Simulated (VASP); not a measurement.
# SiO₂: optical spectrum of independent particles, by functional

SiO₂, I-42d (no. 122), 6 atoms in the cell.

| Functional | ε at zero frequency, electronic | Refractive index at 633 nm | Refractive index at 1064 nm | Direct gap on the mesh (eV) | Time (s) |
|---|---|---|---|---|---|
| PBE | 2.25 | 1.51 | 1.50 | 5.93 | 31 |
| LDA | 2.30 | 1.53 | 1.52 | 5.70 | 29 |
| PBEsol | 2.27 | 1.52 | 1.51 | 5.89 | 36 |
| r2SCAN | 2.12 | 1.46 | 1.46 | 6.55 | 149 |
| TB-mBJ | 1.86 | 1.37 | 1.36 | 9.16 | 308 |
| TPSS | 2.19 | 1.49 | 1.48 | 6.32 | 125 |

Limits: The 6×6×6 mesh is coarse for a spectrum: peaks stand apart that a denser mesh merges; the pull between electron and hole is left out; rows 1, 2, 3, 4, 6: the onset follows the functional's gap, which semilocal functionals usually make too small; ε and the spectrum are means over the tensor's diagonal, which can differ by direction here.

## Input of the first row

INCAR:
```
SYSTEM = SiO2
PREC = Accurate
ENCUT = 460
ISMEAR = 0
SIGMA = 0.02
EDIFF = 1E-7
LASPH = .True.
KPAR = 4
LWAVE = .True.
LCHARG = .False.
LOPTICS = .True.
ALGO = Normal
NBANDS = 48
NEDOS = 2000
CSHIFT = 0.1
GGA = PE
```

KPOINTS:
```
k-points
0
Gamma
  6 6 6
```

POSCAR:
```
SiO2
1.0
   -2.4772904627      2.4772904627      3.6556712422
    2.4772904627     -2.4772904627      3.6556712422
    2.4772904627      2.4772904627     -3.6556712422
Si O
2 4
Direct
    0.7500000000      0.2500000000      0.5000000000
    0.0000000000      0.0000000000      0.0000000000
    0.8750000000      0.0282138700      0.6532138700
    0.7782138700      0.1250000000      0.1532138700
    0.9717861300      0.6250000000      0.8467861300
    0.3750000000      0.2217861300      0.3467861300
```

Commands:
```
cat potpaw_PBE.64/Si/POTCAR potpaw_PBE.64/O/POTCAR > POTCAR
mpirun -np 4 vasp_std > vasp.out
```

Changes of the last row against the first:
```
- GGA = PE
+ METAGGA = TPSS
+ LMIXTAU = True
```

VASP 6.6.1 took 31 s on 4 cores (Intel Xeon 6975P-C (Granite Rapids)), a shared host.
